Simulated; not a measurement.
input.yaml

```yaml
crystal:
  lattice:
    - [2.7593999976, 0.0, 0.0]
    - [-1.3796999988, 2.3897104971, 0.0]
    - [0.0, 0.0, 4.3455267688]
  atoms:
    - { symbol: Ru, position: [0.3333333333, 0.6666666667, 0.25] }
    - { symbol: Ru, position: [0.6666666667, 0.3333333333, 0.75] }
hamiltonian:
  xc: pbe
  pseudopotentials:
    kind: paw
    paw:
      Ru: "pseudopotentials/Ru.paw"
basis:
  ecutwfc: 420
  fft_grid_basis: typed
kpoints:
  mp_grid: { grid: [22, 22, 12], shift: [0, 0, 0] }
magnetization:
  spin_polarized: false
scf:
  occupations: { method: fermi_dirac, width: 0.1 }
output:
  stress: true
```

Output

```
Engine: dft, x86_64-unknown-linux-gnu
Pseudopotentials: kind: paw
Pseudopotential: Ru, paw, valence charge 16, recommended cutoff 420 eV (normal) 
Functional definition: PBE
  parameter kappa = 0.804
  parameter beta = 0.06672455060314922
  exchange = pbe_x(kappa = kappa, mu = beta*pi^2/3)
  correlation = pbe_c(beta = beta)
Crystal: 2 atoms, lattice volume = 28.655 Å³
Basis set: ecut = 420 eV, 573 PW (Γ)
Bands: 20, of which v1, the nominal top of the filled ones, is band 16 counted from 1 (15 counted from 0)
Symmetry: 24 space group operations
Space group: P63/mmc (ITA 194), of the structure as read, at distance tolerance 3.1e-5 Å
k-points: 364 of 5808
Non-local potential: Ru, projectors of the file, l = 0: 3, l = 1: 2, l = 2: 2, l = 3: 1
PAW form: soft (Blöchl's): semilocal exchange-correlation on the pseudo side does not see the compensation charge
PAW one-centre angular grid: Ru, 590 points (default); XC on 64 Gauss nodes
Initial density: superposition of atomic densities (neutral atoms: chi_scale 0, normalization atom), corrected by the library's trained network
Initial wavefunctions: pseudopotential atomic-orbital guess
Functional: x = pbe(κ = 0.804, μ = 0.2195149727645171), c = pbe(β = 0.06672455060314922)
SCF iter   1: F=—  HF=-11757.362430 eV  |F-HF|=—  |Δ(HF+E_count)|=         —  Δρ=6.11e-3  dr2=2.17e-3  ethr=1.77e-3  ⟨swp⟩=5.0  Hψ=66154  notcnv=0  defer=65
automatic band count: the SCF goes on with 24 bands, as 20 were too few: the levels above may hold too much charge
SCF iter   2: F=—  HF=-11757.364529 eV  |F-HF|=—  |Δ(HF+E_count)|=   2.10e-3  Δρ=3.60e-3  dr2=7.85e-4  ethr=6.78e-6  ⟨swp⟩=2.0  Hψ=15061  notcnv=0  defer=93
SCF iter   3: F=—  HF=-11757.365684 eV  |F-HF|=—  |Δ(HF+E_count)|=   1.15e-3  Δρ=2.76e-4  dr2=6.74e-6  ethr=2.45e-6  ⟨swp⟩=2.1  Hψ=13585  notcnv=0  defer=93
SCF iter   4: F=—  HF=-11757.365686 eV  |F-HF|=—  |Δ(HF+E_count)|=   2.49e-6  Δρ=1.12e-4  dr2=7.30e-7  ethr=2.11e-8  ⟨swp⟩=2.0  Hψ=14280  notcnv=0  defer=93
iter 5 did not close the SCF: its close was put off for the readings that it lacked (scf_convergence_deferred on its scf_iter line)
SCF iter   5: F=-11757.365688 eV  HF=-11757.365688 eV  |F-HF|=2.16e-7  |Δ(HF+E_count)|=   1.27e-6  Δρ=4.15e-5  dr2=6.03e-8  ethr=2.28e-9  ⟨swp⟩=3.0  Hψ=14242  notcnv=0  defer=93
SCF iter   6: F=-11757.365688 eV  HF=-11757.365688 eV  |F-HF|=9.28e-11  |Δ(HF+E_count)|=   2.25e-7  Δρ=1.76e-6  dr2=2.06e-10  ethr=1.88e-10  ⟨swp⟩=2.7  Hψ=30610  notcnv=0
SCF 1 converged in 6 iterations: F = -11757.365688 eV  dr2 = 2.06e-10
SCF converged after 6 iterations
Free energy (F): -11757.365688 eV
Harris-Foulkes:  -11757.365688 eV  (|F-HF|=9.28e-11)
Internal energy: -11757.308575 eV  (E = F + TS)
E sigma→0 (E₀):  -11757.337131 eV
Entropy (-TS):   -0.057113 eV (-28.557 meV/atom)
Fermi energy:    22.018985 eV
--- Per-component energies (eV) ---
  E_band       = -149.596958
  E_kinetic    = 1024.502218
  E_local      = -2627.527615  (includes V_loc(G=0)·N_el)
  E_nonlocal   = 685.653617
  E_hartree    = 843.648943
  E_xc         = -379.786050
  E_vxc        = -476.673989  (∫ρ·V_xc dr)
  E_paw        = -6921.122676  (= ΣΔE_a)
  E_vpaw       = -442.848209  (= ΣTr[D̂ρ^β])
  E_aug_tail   = -0.000343  (compensation charges beyond the density's cutoff)
  E_ewald      = -4382.676669
  E_smearing   = -0.057113  (= −TS)
  E_closure    = 0.000000  (closes the sum)
  Σ components = -11757.365688   (vs F -11757.365688, Δ=0.00e0)
--- Stress (GPa, compression-positive) ---
      -11.099242       0.000000       0.000000
        0.000000     -11.099242       0.000000
        0.000000       0.000000     -11.150460
  P = ⅓ Tr σ = -11.1163 GPa (-111.163 kbar)
```

Timing: the PBE equation of state behind this (2 atoms in its input) needed 17 s of wall time on one thread (processor not recorded). The program was a development build.
